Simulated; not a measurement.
Computed with an electronic-structure code, DFT PBE, scalar-relativistic, plane waves, PAW. Settings: cutoff 420 eV, Γ-centred meshes spaced at most about 0.3 Å⁻¹, and about 0.25 Å⁻¹ or finer for metals (2π included), Gaussian smearing. No spin polarisation.

Temperature and zero-point effects are left out.

Problem. Which of these relaxed structures of WBr4Cl2 is the lowest in energy?
A.

```
W Br Cl
1.0
     8.71110    0.00000    0.00000
     0.00000    3.38597    0.00000
    -4.09432    0.00000    8.06081
W Br Cl
1 4 2
Direct
  0.50000 0.00000 0.50000
  0.72783 0.50000 0.68486
  0.62922 0.00000 0.31432
  0.27217 0.50000 0.31513
  0.37078 0.00000 0.68568
  0.00000 0.00000 0.00000
  0.00000 0.50000 0.50000
```

B.

```
W Br Cl
1.0
    -3.62007    3.62007    6.35606
     3.62007   -3.62007    6.35606
     3.62007    3.62007   -6.35606
W Br Cl
1 4 2
Direct
  0.00000 0.00000 0.00000
  0.28951 0.28951 0.36096
  0.71049 0.07145 0.00000
  0.92855 0.92855 0.63904
  0.07145 0.71049 0.00000
  0.75000 0.25000 0.50000
  0.25000 0.75000 0.50000
```

Solution. B. The other, A, lies 95 meV/atom higher. Forms: B I-42m; A P2/m. Counting Br or Cl atoms around W (for each partner element, those within 1.25 times its shortest distance or 1.15 times the sum of covalent radii, where it is the nearest in units of that sum or under 1.3): B has W 4; A has W 6. Both come from invented guesses. The lowest form computed isn't among them: it has space group P1 (No. 1), 38.0 Å³/atom and lies 0.39 eV/atom below the best shown.

Weakly bound directions are ill-defined at this level, which has no dispersion term (I-42m, P2/m), and this can change margins and order among such cells. Spin–orbit coupling, which can matter for W, is left out. Cells relaxed within their symmetry can be saddle points. Some candidate types were left out of the draw beforehand, so a known form may be missing.
